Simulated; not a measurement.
# SiO2: the cost of one run

Method: DFT PBE, scalar-relativistic, plane waves, PAW.

18 further runs of the same task are left out: 18 set aside as unsound or not needed. Runs told in other sessions of the task aren't counted.

## (1) The structure to begin with

Symmetry: P3_121, No. 152, trigonal system. Conventional cell: a = 5.022 Å, b = 5.022 Å, c = 5.510 Å, α = 90.00°, β = 90.00°, γ = 120.00°. Si (site symmetry 2) has 4 O at 1.63 Å in its first shell of neighbours. O (site symmetry 1) is surrounded by 2 Si at 1.63 Å.

As a file:

```cif
data_structure
_symmetry_space_group_name_H-M 'P3_121'
_symmetry_Int_Tables_number 152
_cell_length_a 5.0216
_cell_length_b 5.0216
_cell_length_c 5.5097
_cell_angle_alpha 90.000
_cell_angle_beta 90.000
_cell_angle_gamma 120.000
_cell_volume 120.32
loop_
_atom_site_label
_atom_site_type_symbol
_atom_site_symmetry_multiplicity
_atom_site_Wyckoff_symbol
_atom_site_fract_x
_atom_site_fract_y
_atom_site_fract_z
_atom_site_occupancy
Si1 Si 3 a 0.47661 0.00000 0.33333 1
O1 O 6 c 0.41453 0.25570 0.20539 1
```

This cell was relaxed beforehand with the same method: volume 13.37 Å³/atom, gap on the mesh 5.68 eV.

## (2) The scan

The energy is mapped over two normal modes frozen in (zone-centre modes of the cell shown).

- amplitude of mode 4 (113 cm⁻¹), largest displacement: 7 values from −0.295 to 0.295 Å
- amplitude of mode 17 (661 cm⁻¹), largest displacement: 7 values from −0.076 to 0.076 Å

Nothing else is relaxed (the cell and all other modes fixed). Energies count from the relaxed high-symmetry cell. Points are written as (first, second).

The modes come from a phonon run on the reference cell, made beforehand.

Displacement patterns for an amplitude of 1 (Å):

```csv
atom,x1,y1,z1,x2,y2,z2
Si1,0.002,0.202,-0.069,-0.130,0.015,-0.059
Si2,0.168,-0.092,0.034,0.190,0.178,0.965
Si3,-0.170,-0.090,0.035,0.171,-0.181,-0.907
O4,-0.250,0.441,0.602,-0.334,0.379,0.000
O5,0.725,0.112,-0.676,0.318,0.157,0.188
O6,-0.047,-0.567,0.073,-0.201,-0.297,-0.188
O7,0.038,-0.573,0.086,-0.150,0.301,0.199
O8,0.257,0.432,0.595,-0.356,-0.357,-0.023
O9,-0.723,0.119,-0.681,0.316,-0.206,-0.175
```

## (3) Grid point (−0.295 Å, −0.076 Å)

Input file input.yaml:

```yaml
crystal:
  lattice:
    - [5.0216032327, 0.0, 0.0]
    - [-2.5108016163, 4.3488359672, 0.0]
    - [0.0, 0.0, 5.5097042161]
  atoms:
    - { symbol: Si, position: [0.4714945717, -0.013979443, 0.3378500839] }
    - { symbol: Si, position: [-0.0111946879, 0.4797700659, 0.6515230311] }
    - { symbol: Si, position: [0.5354167044, 0.5326319493, 0.010626885] }
    - { symbol: O, position: [0.415971278, 0.2191429225, 0.1731445563] }
    - { symbol: O, position: [0.6917228494, 0.148480104, 0.5722968196] }
    - { symbol: O, position: [0.8688279149, 0.629146184, 0.8707143357] }
    - { symbol: O, position: [0.2725369501, 0.4481277323, 0.7872971735] }
    - { symbol: O, position: [0.1375588971, 0.7212029743, 0.4297443489] }
    - { symbol: O, position: [0.6209013067, 0.8366691348, 0.166802766] }
basis:
  ecutwfc: 520.0
kpoints:
  mp_grid: { grid: [6, 6, 4] }
hamiltonian:
  xc: pbe
  pseudopotentials: { kind: paw, paw: { folder: soft_1 } }
scf:
  occupations: { method: gaussian, width: 0.05 }
output:
  forces: true
  stress: true
  eigenvalues: true
```

On the command line:

```bash
> dft run input.yaml --threads 2 --pin off --max-ram 4096MiB --backend cpu --events-out ev --progress --plain --runs-dir out
```

Q: Estimate wall time and peak memory on 2 threads of Arm Neoverse N1, shared host.

About 35 s, with a peak of 0.56 GiB.
